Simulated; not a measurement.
**Reading a calculation: LaSb (rocksalt structure)**

**The experiment.** The Crystallography Open Database holds a cell as deposited of cubic LaSb (space group Fm-3m), temperature not stated (1990): a = 6.490 Å, 34.17 Å³/atom.

Computed with an electronic-structure code (plane waves, PAW, 500 eV cutoff): r²SCAN, scalar-relativistic, no spin polarisation, Γ-centred 10×10×10 mesh, 0.05 eV Gaussian smearing. The datasets are the program's generated set soft_2.

The start was a prototype's sites filled with these elements; the Crystallography Open Database holds the compound in this structure.

The relaxed structure (symmetry read at 0.01 Å). Symmetry: Fm-3m, No. 225, cubic system. The conventional cell has a = 6.561 Å, b = 6.561 Å, c = 6.561 Å, α = 90.00°, β = 90.00°, γ = 90.00°. La (site symmetry m-3m) is surrounded by 6 Sb at 3.28 Å. Sb (site symmetry m-3m) has 6 La at 3.28 Å as nearest neighbours. (Neighbours are counted to 15 % beyond the shortest distance.)

**Question.** Should it be a metal or an insulator?

**Answer.** Formal charges La³⁺, Sb³⁻ balance and leave closed shells on every ion, yet the run finds no gap: the anions' valence bands overlap the cations' empty bands by 0.2 eV on the mesh. Semilocal functionals make gaps too small, by up to about 1 eV in such compounds, so the real crystal may have a narrow gap or be a semimetal.

**Question.** How ionic is it?

**Answer.** Bader charges against formal ones: La +1.62 (+3), Sb −1.62 (−3). The cations give up 54 % of the formal charge; Bader charges stay under formal ones because the anions' density reaches into the cations' basins, the more so the higher the formal charge and the softer the anion.

**Question.** How stiff is it, in energy terms?

**Answer.** B0·V0 = 55.4 GPa × 35.34 Å³ = 12.21 eV/atom sets the scale: near the minimum ΔE ≈ ½ B0 V0 x², with x = V/V0 − 1, and a pressure of 0.6 GPa squeezes the volume by about 1 %. At the ends of the curve: x = −4.1 % predicts 10.3 meV/atom and the run gives 11.1; x = +6.9 % predicts 28.8 meV/atom and the run gives 25.7. Compression costs more and expansion less than the parabola says, since the crystal stiffens as it shrinks; B0′ measures that.

All results together:

* Volume: 35.30 Å³/atom
* Band gap: zero (semimetal)
* Density of states at the Fermi level: about 0.03 states/(eV·atom) (so small a value isn't resolved on this mesh)
* Bader charges: La 1.62; Sb -1.62 e
* f electrons (orthogonalised atomic orbitals): La 0.17
* Formation energy from the elements (0 K, uncorrected): -1.53 eV/atom
* Bulk modulus (Birch–Murnaghan): 55 GPa
* Pressure derivative B0′: 4.2

**Against experiment.** r²SCAN gives 6.561 Å and 35.30 Å³/atom, +3.3 % in volume (+1.1 % in length) from the database's cell. The static lattice lacks zero-point motion and thermal expansion, roughly 0.6 to 1.6 % in volume at 300 K (room temperature assumed) by Grüneisen's rule, γ·3k_BT/(B0·V0) with γ of 1 to 2.5, so this level's own overestimate is larger than the figure, nearer 3.9 to 4.9 %.

For elements this heavy, spin–orbit coupling would shift levels and gaps; it isn't included here.

Run times: 6 of the runs behind this (r2SCAN single point; inputs of 2 atoms) took 2.9 to 15 s of wall time each (median 4 s), on 2 threads of Intel Xeon Platinum 8488C (Sapphire Rapids). Launch command: `dft run input.yaml --threads 2 --pin off --max-ram 3072MiB --backend cpu --events-out ev --progress --plain --runs-dir out`. The hosts were shared, and the program was a development build.
